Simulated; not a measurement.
# Pressure coefficients of FeAs

```
Fe As
1.0
     0.00000    2.49140    2.49140
     2.49140    0.00000    2.49140
     2.49140    2.49140    0.00000
Fe As
1 1
Cartesian
  0.0000 0.0000 0.0000
  2.4914 2.4914 2.4914
```

Conventional cell: a = 4.983 Å, b = 4.983 Å, c = 4.983 Å, α = 90.00°, β = 90.00°, γ = 90.00°. Around Fe (atom 1) lie 6 As at 2.49 Å. As (atom 2) is surrounded by 6 Fe at 2.49 Å.

The cell was built from the rocksalt type and relaxed in the same program, and has space group Fm-3m; it needn't be a known or the stable phase.

Other magnetic orders may lie lower; this is the state that the run reached.

Theory: DFT, PBE, all-electron LAPW, scalar-relativistic.

Numerical set-up: a Γ-centred 15×15×15 k mesh, Fermi–Dirac smearing of 0.05 eV, basis error target 1 meV/atom, spin-polarised from start moments Fe1 3 μB.

The cell is scaled evenly with fractional coordinates held.

```tsv
V/V(cell)	P (GPa)	cell moment (μB)
0.9700	2.85	2.277
1.0000	0.02	2.412
1.0300	-2.39	2.538
1.0600	-4.43	2.658
```

(1) From the rows at 0.9700 and 1.0300, what is the bulk modulus at the cell's volume?

(2) How does the moment scale with volume?

(3) Predict the row at V/V(cell) = 0.9405. How far is a linear estimate of P off?

Answers

(1) B = −ΔP/Δln V = −[(-2.39) − (2.85)]/0.06002 = 87.3 GPa.

(2) dln M/dln V = ln(2.538/2.277)/0.06002 = 1.8: expansion raises it.

(3) P = 6.26 GPa, moment 2.144 μB. The linear estimate P(cell) − B ln(V/V(cell)) = 5.38 GPa misses by 0.88 GPa, since the modulus grows under compression.

Time and hardware: 5 timed runs behind this (inputs of 2 atoms) needed 87 to 97 s of wall time each (median 88 s), on one thread (processor not recorded). The program was a development build.
